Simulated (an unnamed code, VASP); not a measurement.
## NaS6: VASP beside the unnamed code

INCAR

```
PREC = Accurate
ENCUT = 600
EDIFF = 1E-7
ISMEAR = 0
SIGMA = 0.1
LREAL = False
LASPH = True
NELM = 80
ALGO = Normal
ISIF = 3
LWAVE = False
LCHARG = False
GGA = PE
IBRION = 2
NSW = 90
EDIFFG = -0.04
```

Contents of KPOINTS:

```
Automatic mesh
0
Gamma
  4 4 4
```

POSCAR

```
NaS6
1.0
    0.0000000000      4.4885215300      4.4885215300
    4.4885215300      0.0000000000      4.4885215300
    4.4885215300      4.4885215300      0.0000000000
Na S
1 6
Direct
    0.5000000000      0.5000000000      0.5000000000
    0.5000000000      0.0000000000      0.0000000000
    0.0000000000      0.5000000000      0.5000000000
    0.0000000000      0.5000000000      0.0000000000
    0.5000000000      0.0000000000      0.5000000000
    0.0000000000      0.0000000000      0.5000000000
    0.5000000000      0.5000000000      0.0000000000
```

Input for the unnamed code:

```yaml
crystal:
  lattice:
    - [0.0, 4.48852153, 4.48852153]
    - [4.48852153, 0.0, 4.48852153]
    - [4.48852153, 4.48852153, 0.0]
  atoms:
    - { symbol: Na, position: [0.5, 0.5, 0.5] }
    - { symbol: S, position: [0.5, 0.0, 0.0] }
    - { symbol: S, position: [0.0, 0.5, 0.5] }
    - { symbol: S, position: [0.0, 0.5, 0.0] }
    - { symbol: S, position: [0.5, 0.0, 0.5] }
    - { symbol: S, position: [0.0, 0.0, 0.5] }
    - { symbol: S, position: [0.5, 0.5, 0.0] }
basis:
  ecutwfc: 420
kpoints:
  mp_grid: { grid: [4, 4, 4] }
hamiltonian:
  xc: pbe
scf:
  occupations: { method: gaussian, width: 0.1 }
  lower_state_search: "off"
output:
  forces: true
  stress: true
  eigenvalues: true
relax:
  adjacent_minimum: "off"
  f_tol: 0.04
  max_steps: 70
  cell: { stress_tol: 0.4 }
```

Alike in both runs: task relaxation of cell and atoms; functional PBE; k mesh 4 × 4 × 4; occupations gaussian, width 0.1 eV; no spin polarisation.

|  | VASP | unnamed code |
| --- | --- | --- |
| version | VASP 6.6.1 | unnamed code |
| potentials or method | VASP PAW PBE potentials, release 64 (Na_pv, S) | scalar-relativistic, plane waves, PAW |
| plane-wave cutoff (eV) | 600 | 420 |
| valence electrons in the cell | 43 | 45 |

|  | VASP | unnamed code | unnamed code less VASP |
| --- | --- | --- | --- |
| gap on the k mesh at the Fermi level, each at its own relaxed structure (eV) | none | none | - |
| relaxed volume (Å³/atom) | 18.04 | 18.12 | +0.088 |
| relaxed cell length with the largest relative difference (Å) | 5.631 | 5.640 | +0.0091 |
| energy change over the relaxation (meV/atom) | -336 | -336 | +0.7 |

A gap of «none» marks a metal or a gap that the smearing closes. The two sets of potentials don't hold the same shells in valence.

Caveats: the volume moved by over 15 % (VASP).

Run times:

|  | VASP | unnamed code |
| --- | --- | --- |
| wall time | not given | 25 s |
| run on | 1 core | 1 thread |
| processor | AMD EPYC 9R14 (Zen 4) | Arm Neoverse N1 |
| launch command | `mpirun -np 1 vasp_std > vasp.out` | `dft run input.yaml --threads 1 --pin off --max-ram 2048MiB --backend cpu --events-out ev --progress --plain --runs-dir out` |

Each run was timed once on a host shared with other jobs, which can slow it. The unnamed code's time covers its whole relaxation, of 6 steps. The unnamed code was a development build. These times show the scale of the cost.
